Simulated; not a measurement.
## Si2N2O, settings compared

The command:

```bash
dft run input.yaml --threads 1 --pin off --max-ram 2560MiB --backend cpu --events-out ev --progress --plain --runs-dir out
```

The input file (plane waves):

```yaml
crystal:
  lattice:
    - [4.553828, 2.806252, 0.0]
    - [4.553828, -2.806252, 0.0]
    - [0.0, 0.0, -4.989985]
  atoms:
    - { symbol: Si, position: [0.314, 0.028, 0.63] }
    - { symbol: Si, position: [0.686, 0.972, 0.13] }
    - { symbol: Si, position: [0.972, 0.686, 0.63] }
    - { symbol: Si, position: [0.028, 0.314, 0.13] }
    - { symbol: "N", position: [0.338, 0.052, 0.286] }
    - { symbol: "N", position: [0.662, 0.948, 0.786] }
    - { symbol: "N", position: [0.948, 0.662, 0.286] }
    - { symbol: "N", position: [0.052, 0.338, 0.786] }
    - { symbol: O, position: [0.276, 0.724, 0.77] }
    - { symbol: O, position: [0.724, 0.276, 0.27] }
  symmetry: { tolerance: 0.0003 }
kpoints:
  mp_grid: { grid: [4, 4, 4], shift: [0, 0, 0] }
magnetization:
  spin_polarized: false
scf:
  occupations: { method: fermi_dirac, width: 0.0127 }
hamiltonian:
  pseudopotentials: { kind: paw }
  xc: pbe
basis:
  ecutwfc: 420
output:
  forces: true
  stress: true
  eigenvalues: true
```

Origin of the cell: a known structure type with other elements, at an estimated volume, so it need not be a known compound.

Output of this run (shortened):

```
Pseudopotentials: kind: paw
Pseudopotential: Si, paw, valence charge 4, recommended cutoff 420 eV (normal), Si.paw
Pseudopotential: N, paw, valence charge 5, recommended cutoff 420 eV (normal), N.paw
Pseudopotential: O, paw, valence charge 6, recommended cutoff 420 eV (normal), O.paw
Functional definition: PBE
  exchange = pbe_x(kappa = kappa, mu = beta*pi^2/3)
  correlation = pbe_c(beta = beta)
Crystal: 10 atoms, lattice volume = 127.536 Å³
Basis set: ecut = 420 eV, 2503 PW (Γ), exchange–correlation on 72×72×72 points (8 copies of the dense FFT grid, shifted against one another)
Bands: 34, of which v1, the nominal top of the filled ones, is band 24 counted from 1 (23 counted from 0)
Symmetry: 4 space group operations
Space group: Cmc21 (ITA 36), of the structure as read, at distance tolerance 1.5e-3 Å
[… 7 lines left out …]
Initial density: superposition of atomic densities (neutral atoms: chi_scale 0, normalization atom), corrected by the library's trained network
Functional: x = pbe(κ = 0.804, μ = 0.219515), c = pbe(β = 0.066725)
SCF iter   1: F=—  HF=-5222.080502 eV  Δρ=3.51e-3  dr2=1.76e-2  defer=2
SCF iter   2: F=—  HF=-5222.078556 eV  Δρ=2.01e-3  dr2=2.78e-3  defer=87
SCF iter   3: F=—  HF=-5222.078595 eV  Δρ=8.28e-4  dr2=6.31e-4  defer=66
SCF iter   4: F=—  HF=-5222.078905 eV  Δρ=3.08e-4  dr2=1.01e-4  defer=66
SCF iter   5: F=—  HF=-5222.078924 eV  Δρ=7.15e-5  dr2=6.94e-6  defer=66
SCF iter   6: F=—  HF=-5222.078796 eV  Δρ=2.30e-5  dr2=5.97e-7  defer=66
SCF iter   7: F=-5222.078796 eV  HF=-5222.078796 eV  Δρ=8.99e-6  dr2=8.74e-8
SCF 1 converged in 7 iterations: F = -5222.078796 eV  dr2 = 8.74e-8
SCF converged after 7 iterations
Free energy (F): -5222.078796 eV
Harris-Foulkes:  -5222.078796 eV  (|F-HF|=3.39e-9)
Internal energy: -5222.078796 eV  (E = F + TS)
E sigma→0 (E₀):  -5222.078796 eV
Fermi energy:    6.280046 eV
--- Per-component energies (eV) ---
  E_band       = -86.736905
  E_kinetic    = 1038.733122
  E_local      = -2034.646548  (includes V_loc(G=0)·N_el)
  E_nonlocal   = 367.295485
  E_hartree    = 689.037648
  E_xc         = -607.629614
  E_vxc        = -679.822452  (∫ρ·V_xc dr)
  E_paw        = -2874.778558  (= ΣΔE_a)
  E_vpaw       = -156.377480  (= ΣTr[D̂ρ^β])
  E_aug_tail   = 0.005164  (compensation charges beyond the density's cutoff)
  E_ewald      = -1800.095496
  E_smearing   = -0.000000  (= −TS)
  Σ components = -5222.078796   (vs F -5222.078796, Δ=0.00e0)
--- Forces (eV/Å), atoms counted from 1 ---
  atom   1  Si    -0.985507     1.669366    -2.326036
  atom   2  Si     0.985507    -1.669366    -2.326036
  atom   3  Si     0.985507     1.669366    -2.326036
  atom   4  Si    -0.985507    -1.669366    -2.326036
  atom   5  N      0.888676    -0.485301     0.773721
  atom   6  N     -0.888676     0.485301     0.773721
  atom   7  N     -0.888676    -0.485301     0.773721
  atom   8  N      0.888676     0.485301     0.773721
  atom   9  O      0.000000    -3.238072     3.104441
  atom  10  O      0.000000     3.238072     3.104441
  max |Σ_I F_I| component: 3.77e-4 eV/Å
--- Stress (GPa, compression-positive) ---
      -25.016989       0.000000       0.000000
        0.000000     -22.233585       0.000000
        0.000000       0.000000     -16.934421
  P = ⅓ Tr σ = -21.3950 GPa (-213.950 kbar)
```

The same input was run again with these changes:

1. `basis.ecutwfc` 420 → "33.1 Ry"; `crystal.symmetry` { tolerance: 0.0003 } → { detect: false }; `scf.mixing.algorithm` default → msr1; `scf.mixing.beta` default → 0.5; `scf.mixing.ndim` default → 8
2. `scf.occupations.method` fermi_dirac → gaussian; `scf.occupations.width` 0.0127 → 0.01; `hamiltonian.xc` pbe → lda; `scf.initial_density.chi_scale` default → 0.0
3. `scf.mixing.preconditioner` default → kerker
4. `scf.max_iter` default → 5

| run | end | SCF iterations | P (GPa) | max force component (eV/Å) | moment (μB) | ΔE(σ→0) (meV/atom) |
| --- | --- | --- | --- | --- | --- | --- |
| base | converged | 7 | -21.39 | 3.238 | – | 0 |
| 1 | converged | 7 | -21.38 | 3.237 | – | -2.34 |
| 2 | converged | 8 | -27.97 | 3.508 | – | – |
| 3 | converged | 8 | -21.39 | 3.238 | – | 0.00 |
| 4 | SCF not converged | 5 | – | – | – | – |

Energies are compared only where functional, datasets, charge and starting cell are the same.

Time of the base run: 4.1 s on 1 thread of Intel(R) Xeon(R) 6975P-C (Granite Rapids), with other jobs on the host, peak memory 0.38 GiB, from the program's own first density.
